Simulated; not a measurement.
## Structure relaxation of Be₂Br

Computed with an electronic-structure code, DFT PBE, scalar-relativistic, plane waves, PAW. Cutoff 420 eV, Γ-centred k mesh, Gaussian smearing, no spin polarisation in the final step.

The start puts Be₂Br on the marcasite structure type (Pnnm, No. 58), with Br in place of Fe, Be in place of S, at a guessed volume.

```xyz
6
Lattice="4.4479 0.0000 0.0000 0.0000 5.4287 0.0000 0.0000 0.0000 3.3889" Properties=species:S:1:pos:R:3 pbc="T T T"
Be    0.8914    2.0558    0.0000
Be    3.5566    3.3728    0.0000
Be    3.1153    0.6585    1.6945
Be    1.3326    4.7702    1.6945
Br    0.0000    0.0000    0.0000
Br    2.2240    2.7143    1.6945
```

Cell and atoms relax at zero pressure; the relaxation can't lower the symmetry of the start. After a coarse first stage the cell is made exact in the group found at 0.06 Å.

Formation energies are uncorrected and refer to the elements' standard structures at the same level.

(1) Describe the relaxed structure.

(2) What are its volume, energy, density and gap?

Answers

(1) It keeps Pnnm (No. 58). The result has the marcasite structure. Conventional cell: a = 5.335 Å, b = 6.085 Å, c = 3.278 Å. Be has 1 Be at 2.04 Å and 3 Br at 2.53–2.58 Å; around Br lie 6 Be at 2.53–2.58 Å.

```xyz
6
Lattice="5.3347 0.0000 0.0000 0.0000 6.0849 0.0000 0.0000 0.0000 3.2784" Properties=species:S:1:pos:R:3 pbc="T T T"
Be    0.7883    2.3989    0.0000
Be    4.5464    3.6859    0.0000
Be    3.4557    0.6435    1.6392
Be    1.8790    5.4414    1.6392
Br    0.0000    0.0000    0.0000
Br    2.6674    3.0424    1.6392
```

(2) The volume per atom is 17.74 Å³ and the density is 3.06 g/cm³. The energy over the elements is 0.97 eV/atom and the gap on the 8×6×12 mesh is 0 eV (a metal).

The final run used a 8×6×12 mesh on its 6-atom cell and 0.10 eV smearing. The k mesh leaves about 4 meV/atom of noise in metals. A later test with randomly moved atoms lowered the energy by 717 meV/atom on a coarse mesh, so it isn't stable against such moves and is likely a saddle point held by symmetry. The steps took about 50 core-seconds in all.

Cost: 6 runs of about 7.8 core-minutes in all, on Intel Xeon 6975P-C (Granite Rapids) (shared hosts).